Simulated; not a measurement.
Method: DFT PBE, scalar-relativistic, plane waves, PAW. All cells share a 420 eV cutoff and Γ-centred k meshes spaced at most about 0.3 Å⁻¹ (about 0.25 or finer for metals, 2π included). No spin polarisation in the final relaxations.

Temperature and zero-point effects are left out.

Two forms of SrInH3 were relaxed alike.

1.

```xyz
5
Lattice="4.6620 0.0000 0.0000 0.0000 4.6620 0.0000 0.0000 0.0000 4.6620" Properties=species:S:1:pos:R:3 pbc="T T T"
Sr    2.3310    2.3310    2.3310
In    0.0000    0.0000    0.0000
H     2.3310    2.3310    0.0000
H     2.3310    0.0000    2.3310
H     0.0000    2.3310    2.3310
```

2.

```xyz
5
Lattice="4.2114 0.0000 0.0000 0.0000 4.2114 0.0000 0.0000 0.0000 4.7401" Properties=species:S:1:pos:R:3 pbc="T T T"
Sr    2.1057    2.1057    3.0439
In    0.0000    0.0000    0.0435
H     0.0000    0.0000    1.9350
H     2.1057    0.0000    4.4662
H     0.0000    2.1057    4.4662
```

Task: Which form is favoured at zero pressure, and by what margin per atom?

Result: Cell 2 is lower, by 40 meV/atom. Cell 1 has the cubic perovskite type, space group Pm-3m (No. 221), 20.3 Å³/atom and a gap of 0.37 eV on its mesh; cell 2 has space group P4mm (No. 99), 16.8 Å³/atom and no gap. Counting H atoms around In and Sr (those within 1.25 times the shortest such distance or 1.15 times the sum of covalent radii; a plus sign parts nearer from farther groups; the shortest distance is added where it is long for a bond), cell 1 has Sr 6, In 12 from 3.3 Å and cell 2 has Sr 4, In 1+4. The denser one is the lower, and pressure would at first widen the difference. In cell 1, Sr has 6 H at 2.33 Å; In is surrounded by 12 H at 3.30 Å (long contacts); H is surrounded by 2 Sr at 2.33 Å, 4 In at 3.30 Å and 8 H at 3.30 Å. In cell 2, Sr is surrounded by 4 H at 2.54 Å, 4 H at 3.18 Å and 4 In at 3.45 Å; In has 1 H at 1.89 Å, 4 H at 2.13 Å, 1 H at 2.85 Å and 4 Sr at 3.45 Å; H on a site of symmetry 4mm has 1 In at 1.89 Å; 1 more site not described. Both come from invented guesses.

Kohn–Sham gaps at this level usually fall short of measured ones. With hydrogen, zero-point motion can shift such differences by 10 meV/atom or more. Cells relaxed within their symmetry can be saddle points.

Time and hardware: of two of the runs behind this (PBE cell relaxation; inputs of 5 atoms), the shorter needed 10 s of wall time and the longer 2.5 min, on one thread of Arm Neoverse V2. Launch command: `dft run input.yaml --threads 1 --pin off --max-ram 2560MiB --backend cpu --events-out ev --progress --plain --runs-dir out`. The hosts were shared with other jobs. The program was a development build.
